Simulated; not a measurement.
5 guesses for Sc3SbP2 and where they end

All numbers below come from DFT PBE, scalar-relativistic, plane waves, PAW. Settings: cutoff 420 eV, Γ-centred meshes spaced at most about 0.3 Å⁻¹, and about 0.25 Å⁻¹ or finer for metals (2π included), Gaussian smearing. Collinear spin in cells that started with moments and kept them past the coarse steps, no spin elsewhere.

Each guess was relaxed in cell and atoms at zero pressure, within the symmetry of its start. These are static total energies at zero pressure. Coordination counts P or Sb atoms around Sc (for each partner element, those within 1.25 times its shortest distance or 1.15 times the sum of covalent radii, where it is the nearest in units of that sum or under 1.3; a plus sign parts groups by distance over the sum of covalent radii; a slash parts the counts of unlike sites).

```
guess      made from  start group  V start (Å³/atom)  end group  V end (Å³/atom)  coordination at the end  gap on mesh (eV)  largest moment (μB)  E over the lowest end (meV/atom)
    1    random cell        P-3m1               23.5      P-3m1             23.7                   Sc 4/6                 0                    -                               109
    2    random cell       P6/mmm               23.2     P6/mmm             31.7                     Sc 2                 0                    -                              1210
    3  Mn3CoAs2 type        P-4m2               18.0      P-4m2             19.9                 Sc 7/4+4                 0                    -                                 0
    4    random cell        P-6m2               25.1          ?                ?                        ?                 ?                    ?                                 ?
    5  Al3Ni2Pt type       P4/mmm               19.7     P4/mmm             19.6                     Sc 8                 0                    -                               107
```

Guess 4 as it starts:

Space group P-6m2 (No. 187). a = 4.550 Å, b = 4.550 Å, c = 8.397 Å, α = 90.00°, β = 90.00°, γ = 120.00°
```tsv
atom	site	symmetry	x	y	z
Sc	1c	-6m2	0.3333	0.6667	0.0000
Sc	2g	3m.	0.0000	0.0000	0.2512
Sb	1e	-6m2	0.6667	0.3333	0.0000
P	1f	-6m2	0.6667	0.3333	0.5000
P	1b	-6m2	0.0000	0.0000	0.5000
```

Problem. Fill in the missing row: what does this guess relax into, and where does it rank?

Solution. It ends in space group P-6m2 (No. 187), with a = 4.572 Å, c = 8.778 Å, 26.5 Å³/atom and no gap, with moments up to 0.4 μB. It lies 1.06 eV/atom over the lowest end, above guess 1 and below guess 2. Counting P or Sb atoms around Sc, this end has Sc 3/1+3 and the lowest (guess 3) has Sc 7/4+4.

```
CELL_PARAMETERS angstrom
4.57164 0.00000 0.00000
-2.28582 3.95916 0.00000
0.00000 0.00000 8.77759
ATOMIC_POSITIONS crystal
Sc 0.33333 0.66667 0.00000
Sc 0.00000 0.00000 0.21870
Sc 0.00000 0.00000 0.78130
Sb 0.66667 0.33333 0.00000
P 0.66667 0.33333 0.50000
P 0.00000 0.00000 0.50000
```

The zero of energy is the elements' standard structures at the same level; no fitted shifts are applied. The references include black phosphorus.

Problem. Is the lowest end bound against the elements?

Solution. Yes: its formation energy is −1.00 eV/atom. A negative formation energy is needed for stability but isn't enough: competing phases decide.

The k mesh leaves some 4 meV/atom of noise in the energy of each metallic cell. Spin–orbit coupling, which can matter for Sb, is left out. The reference form of P is held partly by dispersion forces, which this level lacks. Another magnetic order may lie lower. Cells relaxed within their symmetry can be saddle points; a later kick test found a lower structure for Sc3SbP2 P-3m1. A lower structure may well exist outside this small set. Some structure types and database cells were kept out of the candidates from the start, so a known form may be missing.

Time and hardware: 5 of the runs behind this (PBE cell relaxation; inputs of 6 atoms) needed 83 s to 9 min of wall time each (median 2.4 min), on one thread of Intel Xeon at 2.7 GHz. Launch command: `dft run input.yaml --threads 1 --pin off --max-ram 2560MiB --backend cpu --events-out ev --progress --plain --runs-dir out`. The hosts were shared, so the times are rough. The program was a development build.
